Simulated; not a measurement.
## Ti$_{5}$Si$_{5}$N$_{9}$: short dynamics, then relaxation

A packing of 19 atoms, thrown in at random and pushed apart as soft spheres with like charges further apart (9 N, 5 Si, 5 Ti) went through Langevin stages in a fixed cell of 11.42 Å³/atom, at one k point, without spin and with a Fermi–Dirac width of kT (0.05 eV at least). These are results of DFT PBE, scalar-relativistic, plane waves, PAW, not measurements.

```csv
thermostat (K),duration (fs),friction (1/fs),cutoff (eV),mean T (K),mean P (GPa),mean square displacement (Å²)
4000,48,0.030,320,3810,11.8,0.35
4000,440,0.005,420,3709,14.0,5.07
2880,386,0.005,420,2874,13.0,1.82
1600,346,0.015,420,1452,3.0,0.85
300,200,0.015,420,405,1.7,0.08
```

Means run over the second half of a stage; pressure includes the kinetic part; displacements count from the stage's start, the atoms' common shift taken off.

Cell and atoms were then relaxed on coarser meshes and computed once more: Cutoff 420 eV; k points 6×5×6 on the computed 19-atom cell (Γ-centred); Gaussian smearing, width 0.10 eV; no spin polarisation.

Q: What structure is left?

A: One draw of many: 11.41 Å³/atom with no gap on the mesh, 0.73 eV/atom below the elements' standard states (static lattices, no corrections for gases) (a random packing after short dynamics, relaxed).

Counting as bonded all pairs within 1.2 times the summed covalent radii, but none from a metal cation to another cation:

| atom → neighbour | mean count | mean length (Å) | spread (Å) |
| --- | --- | --- | --- |
| N → Si | 1.56 | 1.82 | 0.09 |
| N → Ti | 2.89 | 2.15 | 0.17 |
| Si → N | 2.80 | 1.82 | 0.09 |
| Si → Si | 0.80 | 2.49 | 0.04 |
| Ti → N | 5.20 | 2.15 | 0.17 |

Angles between all pairs of such bonds at an atom (mean ± spread): 107 ± 25° at N, 100 ± 30° at Si, 102 ± 30° at Ti.

```
Ti N Si
1.0
     5.46670   -0.10134    0.18918
    -0.07195    6.95978   -0.44504
     0.17750   -0.43812    5.73104
Ti N Si
5 9 5
Direct
  0.51629 0.95416 0.62225
  0.80253 0.34001 0.20447
  0.86492 0.75544 0.22792
  0.50569 0.34287 0.83781
  0.82505 0.63545 0.68945
  0.06152 0.08369 0.20873
  0.03103 0.55245 0.37890
  0.73688 0.27793 0.55613
  0.88207 0.90602 0.58174
  0.43022 0.33240 0.19714
  0.78567 0.52835 0.98451
  0.20254 0.15140 0.73684
  0.55427 0.69400 0.42357
  0.68023 0.10733 0.95462
  0.97646 0.99019 0.89859
  0.99232 0.12921 0.51584
  0.32738 0.56572 0.27156
  0.33511 0.71812 0.91209
  0.41635 0.06941 0.18294
```

Spin polarisation was left out, and a magnetic state may lie lower.

Cost: 6 runs of about 67 core-minutes in all (earlier runs that led there not counted), on Intel Xeon Processor @ 2.50GHz (Skylake/Cascade Lake) (shared hosts).